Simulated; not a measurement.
**CoO, rocksalt type: two electronic states of one cell**

Aim: solve CoO, rocksalt type (a borrowed structure type, volume estimated) from each of its saved states, at one geometry and mesh, and see which is lowest and how they differ.

Program: an electronic-structure code. Level of theory: DFT, PBE, plane waves, PAW. These are calculated values, not measurements.

## 1. The system as given

Symmetry: Fm-3m, No. 225, cubic system. The conventional cell has a = 4.373 Å, b = 4.373 Å, c = 4.373 Å, α = 90.00°, β = 90.00°, γ = 90.00°. Around Co (site symmetry m-3m) lie 6 O at 2.19 Å. Around O (site symmetry m-3m) lie 6 Co at 2.19 Å.

Structure file:

```
CELL_PARAMETERS angstrom
4.37278 2.18639 2.18639
2.18639 4.37278 2.18639
2.18639 2.18639 4.37278
ATOMIC_POSITIONS crystal
Co 0.00000 0.00000 0.00000
Co 0.50000 0.50000 0.50000
O 0.25000 0.25000 0.25000
O 0.75000 0.75000 0.75000
```

The states: A, Co1 up, Co2 up, O3 up, O4 up (collinear spin); B, Co1 up, Co2 down (collinear spin). Each run reads its own saved solution as saved_state.

## 2. State A: the run

input.yaml reads:

```yaml
crystal:
  lattice:
    - [4.37278121, 2.1863906, 2.1863906]
    - [2.1863906, 4.37278121, 2.1863906]
    - [2.1863906, 2.1863906, 4.37278121]
  atoms:
    - { symbol: Co, position: [0.0, 0.0, 0.0], spin: 3.0 }
    - { symbol: Co, position: [0.5, 0.5, 0.5], spin: 3.0 }
    - { symbol: O, position: [0.25, 0.25, 0.25] }
    - { symbol: O, position: [0.75, 0.75, 0.75] }
kpoints:
  mp_grid: { grid: [7, 7, 7], shift: [0.5, 0.5, 0.5] }
magnetization:
  spin_polarized: true
scf:
  occupations: { method: fermi_dirac }
  lower_state_search: "off"
  max_iter: 200
hamiltonian:
  pseudopotentials: { kind: paw }
  xc: pbe
basis:
  ecutwfc: 420
  fft_grid_basis: typed
output:
  forces: true
  stress: true
  eigenvalues: true
  bader: true
  populations: true
  elf: true
  write_potential: true
  volumetric_format: npy
  dos:
    e_range: [-12, 8]
    de: 0.05
    projected: { site_lists: { Co: [Co], O: [O] } }
checkpoint:
  read: saved_state
```

The program printed, cut to the lines that bear on the results:

```text
Warning: checkpoint.read: basis.xc_grid differs: saved 1, current 2 (points along each axis for each point of the dense box; where the key is left out runs that use forces, runs that use the stress, dielectric runs by a finite field, finite-displacement phonons, runs of [...]
Warning: RAYON_NUM_THREADS=1 ignored (pool sized by the plan → 1); use --threads N
[...]
Pseudopotentials: kind: paw
Pseudopotential: Co, paw, valence charge 17, recommended cutoff 420 eV (normal), Co.paw
Pseudopotential: O, paw, valence charge 6, recommended cutoff 420 eV (normal), O.paw
Functional definition: PBE
[...]
Crystal: 4 atoms, lattice volume = 41.806 Å³
Basis set: ecut = 420 eV, 821 PW (Γ), exchange–correlation on 72×72×72 points (8 copies of the dense FFT grid, shifted against one another)
Bands: 32, of which v1, the nominal top of the filled ones, is band 23 counted from 1 (22 counted from 0)
Symmetry: 24 space group operations
Space group: Fm-3m (ITA 225), of the structure as read, at distance tolerance 3.5e-5 Å
Magnetic group: BNS 225.116 (UNI 1618), of the structure as read, at distance tolerance 3.5e-5 Å
k-points: 44 of 343
[...]
Starting moments: Σ|m| = 6 μB on 2 of 4 sites; this step starts from the density that it was given
[...]
SCF iter   1: F=—  HF=-11383.837545 eV  |F-HF|=—  |Δ(HF+E_count)|=         —  Δρ=1.85e-2 (↑4.41e-3 ↓1.85e-2)  dr2=8.88e-3  dr2_m=3.60e-2  M=5.930 μB ∫|m|=5.973 μB  β_m=1.00  ethr=1.93e-5  ⟨swp⟩=2.1  Hψ=14632  notcnv=0
[...]
SCF converged after 9 iterations
Magnetization: 5.9240 μB (25.9620 up, 20.0380 down)
Absolute magnetization: 5.9530 μB (∫|ρ↑−ρ↓|, with the PAW one-centre terms)
Spin contamination: 0.0146 ħ² per cell (⟨S²⟩ above its minimum at these occupations)
Per-site moments (μB) at R_I (Å): [(2.5332300641692314, 0.9018861255937499), (2.5332300641692305, 0.9018861255937499), (0.31942460239376225, 0.9018861255937499), (0.3194246023937627, 0.9018861255937499)]
Free energy (F): -11384.179686 eV
[...]
E sigma→0 (E₀):  -11384.062348 eV
Entropy (-TS):   -0.234677 eV (-58.669 meV/atom)
Fermi energy:    12.384030 eV
[...]
--- Forces (eV/Å), atoms counted from 1 ---
  atom   1  Co     0.00000000     0.00000000     0.00000000
  atom   2  Co     0.00000000    -0.00000000     0.00000000
  atom   3  O      0.00000000     0.00000000     0.00000000
  atom   4  O      0.00000000     0.00000000    -0.00000000
[...]
--- Stress (GPa, compression-positive) ---
      -12.783602       0.001162       0.001162
        0.001162     -12.783602       0.001162
        0.001162       0.001162     -12.783602
  P = ⅓ Tr σ = -12.7836 GPa (-127.836 kbar)
--- Band table (eV; the first three rows and the last of 88) ---
[...]
--- Löwdin populations: 4 sites ---
  site symbol       q [e]    m [muB]
     0     Co     15.8936     2.5729
     1     Co     15.8936     2.5729
     2      O      6.9831     0.3934
     3      O      6.9831     0.3934
  spilling = 0.005365 (of n_electrons = 46.000000)
--- Bader charges: 4 sites ---
  site symbol  charge [e]  shift [e]    m [muB]
     0     Co      1.2329     0.0041     2.6229
     1     Co      1.2329     0.0041     2.6229
     2      O     -1.2329     0.0041     0.3391
     3      O     -1.2329     0.0041     0.3391
  estimated error of the sums over rays = 3.1e-4 e
```

Run time: 42 s. Hardware: 1 thread of an x86-64 CPU, shared host; peak memory 0.49 GiB.

## 3. What state A looks like

States per cell by energy window, from dos.tsv and pdos.tsv (tetrahedra; eV from the Fermi level):

| from | to | total | up | down | Co d | O p |
| --- | --- | --- | --- | --- | --- | --- |
| -8.0 | -7.0 | 0.14 | 0.14 | 0.00 | 0.03 | 0.09 |
| -7.0 | -6.0 | 2.22 | 1.57 | 0.65 | 0.37 | 1.49 |
| -6.0 | -5.0 | 3.89 | 2.65 | 1.24 | 1.22 | 2.42 |
| -5.0 | -4.0 | 3.61 | 1.53 | 2.07 | 1.04 | 2.45 |
| -4.0 | -3.0 | 2.29 | 0.38 | 1.91 | 0.69 | 1.55 |
| -3.0 | -2.0 | 5.00 | 4.88 | 0.12 | 4.53 | 0.39 |
| -2.0 | -1.0 | 3.90 | 3.48 | 0.42 | 2.83 | 0.96 |
| -1.0 | 0.0 | 4.75 | 1.36 | 3.40 | 3.82 | 0.88 |
| 0.0 | 1.0 | 3.09 | 0.00 | 3.09 | 2.85 | 0.19 |
| 1.0 | 2.0 | 2.18 | 0.03 | 2.15 | 1.72 | 0.30 |
| 2.0 | 3.0 | 1.06 | 0.07 | 0.99 | 0.68 | 0.28 |
| 3.0 | 4.0 | 0.23 | 0.14 | 0.09 | 0.01 | 0.06 |
| 4.0 | 5.0 | 0.45 | 0.28 | 0.18 | 0.01 | 0.10 |

Gathered by element (positive charge: electrons given up): Löwdin charges also hold the electrons that the projection spills.

| element | atoms | Bader charge (e) | Bader volume (Å³) | Löwdin charge (e) | Bader moment, size (μB) |
| --- | --- | --- | --- | --- | --- |
| Co | 2 | +1.23 | 9.7 | +1.11 | 2.62 |
| O | 2 | -1.23 | 11.2 | -0.98 | 0.34 |

The Löwdin projection spills 0.5 % of the electrons and depends on the orbitals chosen; where it disagrees with Bader's partition, neither is an observable.

The main site moments: Co1 up, Co2 up, O3 up, O4 up.

## 4. State B: the run

input.yaml, as its differences from that of step 2:

```diff
@@ -7,3 +7,3 @@
     - { symbol: Co, position: [0.0, 0.0, 0.0], spin: 3.0 }
-    - { symbol: Co, position: [0.5, 0.5, 0.5], spin: 3.0 }
+    - { symbol: Co, position: [0.5, 0.5, 0.5], spin: -3.0 }
     - { symbol: O, position: [0.25, 0.25, 0.25] }
@@ -12,2 +12,10 @@
   mp_grid: { grid: [7, 7, 7], shift: [0.5, 0.5, 0.5] }
+  band_path:
+    path:
+      - [1.125, 1.125, 0.75]
+      - [0.0, 0.0, 0.0]
+      - [1.0, 1.0, 1.0]
+      - [1.0, 1.25, 0.75]
+      - [0.5, 1.0, 0.5]
+    npoints: 13
 magnetization:
```

The program printed, cut to the lines that bear on the results:

```text
Warning: checkpoint.read: basis.xc_grid differs: saved 1, current 2 (points along each axis for each point of the dense box; where the key is left out runs that use forces, runs that use the stress, dielectric runs by a finite field, finite-displacement phonons, runs of [...]
Warning: RAYON_NUM_THREADS=1 ignored (pool sized by the plan → 1); use --threads N
[...]
Pseudopotentials: kind: paw
Pseudopotential: Co, paw, valence charge 17, recommended cutoff 420 eV (normal), Co.paw
Pseudopotential: O, paw, valence charge 6, recommended cutoff 420 eV (normal), O.paw
Functional definition: PBE
[...]
Crystal: 4 atoms, lattice volume = 41.806 Å³
Basis set: ecut = 420 eV, 821 PW (Γ), exchange–correlation on 72×72×72 points (8 copies of the dense FFT grid, shifted against one another)
Bands: 32, of which v1, the nominal top of the filled ones, is band 23 counted from 1 (22 counted from 0)
Symmetry: 12 space group operations
Space group: R-3m (ITA 166), of the structure as read, at distance tolerance 3.5e-5 Å
[...]
Entropy (-TS):   -0.211079 eV (-52.770 meV/atom)
Fermi energy:    12.396300 eV
[...]
--- Forces (eV/Å), atoms counted from 1 ---
  atom   1  Co     0.00000000     0.00000000    -0.00000000
  atom   2  Co     0.00000000    -0.00000000    -0.00000000
  atom   3  O     -0.00002637    -0.00002637    -0.00002637
  atom   4  O      0.00002637     0.00002637     0.00002637
[...]
--- Stress (GPa, compression-positive) ---
      -14.962384       2.224473       2.224473
        2.224473     -14.962384       2.224473
        2.224473       2.224473     -14.962384
  P = ⅓ Tr σ = -14.9624 GPa (-149.624 kbar)
--- Band table (eV; the first three rows and the last of 88) ---
[...]
--- Löwdin populations: 4 sites ---
  site symbol       q [e]    m [muB]
     0     Co     15.9207     2.4542
     1     Co     15.9206    -2.4542
     2      O      6.9600    -0.0000
     3      O      6.9600    -0.0000
  spilling = 0.005190 (of n_electrons = 46.000000)
--- Bader charges: 4 sites ---
  site symbol  charge [e]  shift [e]    m [muB]
     0     Co      1.2120     0.0042     2.4849
     1     Co      1.2120     0.0042    -2.4849
     2      O     -1.2120     0.0042     0.0000
     3      O     -1.2120     0.0042     0.0000
  estimated error of the sums over rays = 3.3e-4 e
```

Wall time 40 s (1 thread of an x86-64 CPU, shared host); peak memory 0.5 GiB.

## 5. What state B looks like

States per cell by energy window, from dos.tsv and pdos.tsv (tetrahedra; eV from the Fermi level):

| from | to | total | up | down | Co d | O p |
| --- | --- | --- | --- | --- | --- | --- |
| -8.0 | -7.0 | 0.07 | 0.04 | 0.04 | 0.01 | 0.04 |
| -7.0 | -6.0 | 2.70 | 1.35 | 1.35 | 0.41 | 1.85 |
| -6.0 | -5.0 | 2.98 | 1.49 | 1.49 | 0.80 | 1.98 |
| -5.0 | -4.0 | 5.05 | 2.52 | 2.52 | 1.64 | 3.29 |
| -4.0 | -3.0 | 1.19 | 0.60 | 0.60 | 0.30 | 0.88 |
| -3.0 | -2.0 | 4.30 | 2.15 | 2.15 | 3.84 | 0.40 |
| -2.0 | -1.0 | 5.70 | 2.85 | 2.85 | 4.14 | 1.40 |
| -1.0 | 0.0 | 3.93 | 1.97 | 1.97 | 3.56 | 0.32 |
| 0.0 | 1.0 | 2.11 | 1.05 | 1.05 | 1.96 | 0.13 |
| 1.0 | 2.0 | 3.99 | 1.99 | 1.99 | 3.10 | 0.69 |
| 2.0 | 3.0 | 0.13 | 0.06 | 0.06 | 0.02 | 0.03 |
| 3.0 | 4.0 | 0.23 | 0.12 | 0.12 | 0.01 | 0.06 |
| 4.0 | 5.0 | 0.45 | 0.23 | 0.23 | 0.02 | 0.10 |

By element, from the tables in the log (a charge is positive for electrons lost): Löwdin charges also hold the electrons that the projection spills.

| element | atoms | Bader charge (e) | Bader volume (Å³) | Löwdin charge (e) | Bader moment, size (μB) |
| --- | --- | --- | --- | --- | --- |
| Co | 2 | +1.21 | 9.8 | +1.08 | 2.48 |
| O | 2 | -1.21 | 11.2 | -0.96 | 0.00 |

The Löwdin projection spills 0.5 % of the electrons and depends on the orbitals chosen; where it disagrees with Bader's partition, neither is an observable.

The main site moments: Co1 up, Co2 down.

## 6. Comparison

| state | free energy (meV/atom) | largest site moment (μB) | size of the net moment (μB/cell) | gap (eV) | pressure (GPa) | largest force (eV/Å) | SCF cycles |
| --- | --- | --- | --- | --- | --- | --- | --- |
| A | 54.0 | 2.53 | 5.92 | metal | -12.8 | 0.00 | 9 |
| B | 0.0 | 2.42 | 0.00 | metal | -15.0 | 0.00 | 20 |

State B lies lowest, 54.0 meV per atom under state A. At the same volume their pressures differ by 2.2 GPa. Every run converged, so convergence alone does not show that a state is the lowest.

Caveats: a 3d oxide or halide that comes out metallic without a U or exact exchange, which may be an insulator in nature; the k mesh is coarse for a cell without a gap.
